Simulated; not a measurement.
# SnGeTe2: competing structures

Computed with an electronic-structure code, DFT PBE, scalar-relativistic, plane waves, PAW. Settings: cutoff 420 eV, Γ-centred meshes spaced at most about 0.3 Å⁻¹, and about 0.25 Å⁻¹ or finer for metals (2π included), Gaussian smearing. No spin polarisation.

Energies over the elements count from the elements' standard structures at the same level, with no fitted energy shifts. The references include grey tin.

All energies are static (0 K, no zero-point motion). The comparison covers the computed candidates alone. For metals, differences of a few meV/atom aren't resolved. Weakly bound directions are ill-defined at this level, which has no dispersion term (Pmc2_1, Pmn2_1), and this can change margins and order among such cells. These runs have no spin–orbit coupling, which can matter for Te. Kohn–Sham gaps at this level usually fall short of measured ones. The missing spin–orbit coupling can work the other way here. The zero gap of P4/mmm may come from the functional, which often closes small gaps. The reference form of Te is held partly by dispersion forces, which this level lacks.

Invented guesses were relaxed alike, and ends that match in structure were merged. ΔE counts from the first row. Coordination counts Te atoms around Ge and Sn (those within 1.25 times the shortest such distance or 1.15 times the sum of covalent radii, 1.27 where that leaves under three; a plus sign parts nearer from farther groups; the shortest distance is added where it exceeds 1.18 times the sum of covalent radii). The ends were matched against large subsets of the Crystallography Open Database and the Materials Project, so a missing match doesn't prove that a structure is unreported.

| # | reached from | type and space group | atoms | Å³/atom | coordination | ΔE (meV/atom) | gap on mesh (eV) | in databases |
| --- | --- | --- | --- | --- | --- | --- | --- | --- |
| 1 | Sn and Ge ordered on rock salt sites | R3m (No. 160) | 4 | 30.5 | Sn 3+3, Ge 3+3 | 0 | 0.44 | no match |
| 2 | a relaxed cell, shaken at random and relaxed again | Pm (No. 6) | 4 | 31.4 | Sn 6, Ge 3+3 | 8 | 0.16 | no match |
| 3 | Ge/Sn ordered on a cell of GeTe | P2_1/m (No. 11) | 8 | 30.7 | Sn 6, Ge 4+2 | 13 | 0.36 | no match |
| 4 | Sn and Ge ordered on rock salt sites | P4/mmm (No. 123) | 4 | 30.2 | Sn 6, Ge 6 from 3.1 Å | 30 | 0.00 | no match |
| 5 | Ge/Sn ordered on a cell of GeTe | Pmc2_1 (No. 26) | 8 | 31.2 | Sn 3+3, Ge 3 | 34 | 0.23 | no match |
| 6 | Ge/Sn ordered on a cell of GeTe | Pmn2_1 (No. 31) | 8 | 31.4 | Sn 3+2+1, Ge 3 | 34 | 0.23 | no match |

The lowest: Space group R3m (No. 160), trigonal, a = 4.370 Å, c = 22.156 Å. Sn has 3 Te at 3.05 Å and 3 Te at 3.37 Å; around Ge lie 3 Te at 2.91 Å and 3 Te at 3.21 Å; around Te on its first site lie 3 Ge at 2.91 Å and 3 Sn at 3.37 Å; around Te on its second site lie 3 Sn at 3.05 Å and 3 Ge at 3.21 Å. Its energy over the elements is −0.180 eV/atom. A negative formation energy is needed for stability but isn't enough: competing phases decide. An observed structure of this formula, if there is one, may be missing.

Space group R3m:H (No. 160). a = 4.370 Å, b = 4.370 Å, c = 22.156 Å, α = 90.00°, β = 90.00°, γ = 120.00°
| atom | site | symmetry | x | y | z |
| --- | --- | --- | --- | --- | --- |
| Sn | 3a | 3m | 0.3333 | 0.6667 | 0.1673 |
| Ge | 3a | 3m | 0.0000 | 0.0000 | 0.0007 |
| Te | 3a | 3m | 0.6667 | 0.3333 | 0.0664 |
| Te | 3a | 3m | 0.0000 | 0.0000 | 0.2447 |

The second: Space group Pm (No. 6), monoclinic, a = 4.543 Å, b = 4.374 Å, c = 6.318 Å, β = 92.3°. Sn is surrounded by 6 Te at 3.07–3.25 Å; Ge is surrounded by 3 Te at 2.85–2.88 Å and 3 Te at 3.46–3.50 Å; Te on its first site is surrounded by 1 Ge at 2.85 Å, 4 Sn at 3.07–3.25 Å and 1 Ge at 3.50 Å; around Te on its second site lie 2 Ge at 2.88 Å, 2 Sn at 3.08–3.25 Å and 2 Ge at 3.46 Å. Counting Te atoms around Ge and Sn, the first has Sn 3+3, Ge 3+3 and the second has Sn 6, Ge 3+3. Shaken at random and relaxed again, row 1 came back. Shaken at random and relaxed again, row 4 falls into row 2, 22 meV/atom lower, so it is a saddle point or a shallow minimum. Cells without such a test can be saddle points. Some types were kept out of the candidates beforehand, so the set may lack a known form.
